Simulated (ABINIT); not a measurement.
An input for ABINIT 10.8.3 (patched build) (CrB):

The input run.abi:

```
# Datasets
ndtset 2

# Pseudopotentials
pp_dirpath "./"
pseudos "Cr.LDA_PW-JTH.xml, B.LDA_PW-JTH.xml"

# Structure
acell 5.4903735037 5.4903735037 5.4903735037
rprim
     0.0000000000     0.7071067812     0.7071067812
     0.7071067812     0.0000000000     0.7071067812
     0.7071067812     0.7071067812     0.0000000000
ntypat 2
znucl 24 5
natom 2
typat 1 2
chkprim 0
chksymtnons 0
tolsym 1.0e-6
xred
            1/2            1/2            1/2
            0.0            0.0            0.0

# Plane-wave basis
ecut 23.0
pawecutdg 45.0
ecutsm 0.5

# k points
ngkpt 6 6 6
nshiftk 4
shiftk
     0.5000000000     0.5000000000     0.5000000000
     0.5000000000     0.0000000000     0.0000000000
     0.0000000000     0.5000000000     0.0000000000
     0.0000000000     0.0000000000     0.5000000000

# Exchange and correlation
ixc -1009

# Bands and occupations
nband 18
occopt 3
tsmear 0.05 eV

# Spin
nsppol 2
spinat
     0.0000000000     0.0000000000     3.0000000000
     0.0000000000     0.0000000000     0.0000000000

# DFT+U
usepawu 1
lpawu 2 -1
upawu 2.0 0.0 eV
jpawu 0.0 0.0 eV

# SCF cycle
nstep 80

# Output
prteig 0
prtebands 0
prtwf 0
prtden 0
prtpot 0

# Dataset 1: ground state
kptopt1 1
tolvrs1 1.0e-11
prtwf1 1
tolwfr1 1.0e-14
nbdbuf1 4
nline1 6

# Dataset 2: atomic displacements at q = 0.5 0.5 0.5
rfphon2 1
rfatpol2 1 2
rfdir2 1 1 1
getwfk2 1
kptopt2 3
nqpt2 1
qpt2 1/2 1/2 1/2
tolvrs2 1.0e-8
```

Potentials or basis: JTH PAW LDA v2.0.

Command:

```console
$ abinit run.abi > log 2>&1
```

Q: How does this run end?

A: The run stopped without a result. It printed:

run.abo:

```text
.Version 10.8.3 of ABINIT
 DATASET    1 : space group Fm -3 m (#225); Bravais cF (face-center cubic)
================================================================================
 Values of the parameters that define the memory need for DATASET  1.
     intxc =       0    ionmov =       0      iscf =      17    lmnmax =      18
     lnmax =       6     mgfft =      24  mpssoang =       3    mqgrid =    3001
     natom =       2  nloc_mem =       2    nspden =       2   nspinor =       1
    nsppol =       2      nsym =      48    n1xccc =       1    ntypat =       2
    occopt =       3   xclevel =       1
       mpw =         624          nfft =       13824          nkpt =          28
[... 253 lines left out ...]

 chkinp: Checking input parameters for consistency, jdtset=   2.

 chkdpr: ERROR -
  Context : the value of the variable usepawu is   1.
  The value of the input variable norm(qpt) is  7.500000000000E-01,
  while it must be equal to   0.000000000000E+00.
  Action: you should change the input variables norm(qpt) or usepawu.

Checking consistency of input data against itself revealed some problem(s).
So, stopping. The details of the problem(s) are given in the error file or the standard output file (= "log" file).
In parallel, the details might not even be printed there. Then, try running in sequential to see the details.

--- !ERROR
message: |
    Checking consistency of input data against itself gave 1 inconsistency.
    The details of the problem can be FOUND ABOVE (or in output or log file).
    In parallel, the details might not even be printed there. Then, try running in sequential to see the details.
...
```

Timing: the ABINIT run behind this lasted 0.26 s of wall time on one thread of Arm Neoverse V1. The host was shared with other jobs, which can slow a run.
